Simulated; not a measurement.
A run of the program:

The input input.yaml:

```yaml
crystal:
  lattice:
    - [0.0, 2.85214575, 2.85214575]
    - [2.85214575, 0.0, 2.85214575]
    - [2.85214575, 2.85214575, 0.0]
  atoms:
    - { symbol: Mn, position: [0.0, 0.0, 0.0], spin: 5.5 }
    - { symbol: S, position: [0.25, 0.25, 0.25] }
    - { symbol: S, position: [0.75, 0.75, 0.75] }
hamiltonian:
  xc: pbe
  pseudopotentials: { kind: paw }
magnetization:
  spin_polarized: true
kpoints:
  mp_grid: { grid: [8, 8, 8] }
scf:
  occupations: { method: fermi_dirac, width: 0.05 }
output:
  forces: true
  stress: true
  eigenvalues: true
```

Potentials or basis: built-in PAW.

Launch:

```bash
$ dft run input.yaml --threads 2 --pin off --max-ram 5120MiB --backend cpu --events-out ev --progress --plain --runs-dir out
```

Hardware: 2 threads of Arm Neoverse V2 (shared host).

Question: How long does it take, and how much memory?

Answer: Wall time 6 s on 2 threads of Arm Neoverse V2, with other jobs on the host, peak memory 0.41 GiB. Counts: scf iterations 18, plane waves 893, k points 29, bands 21.
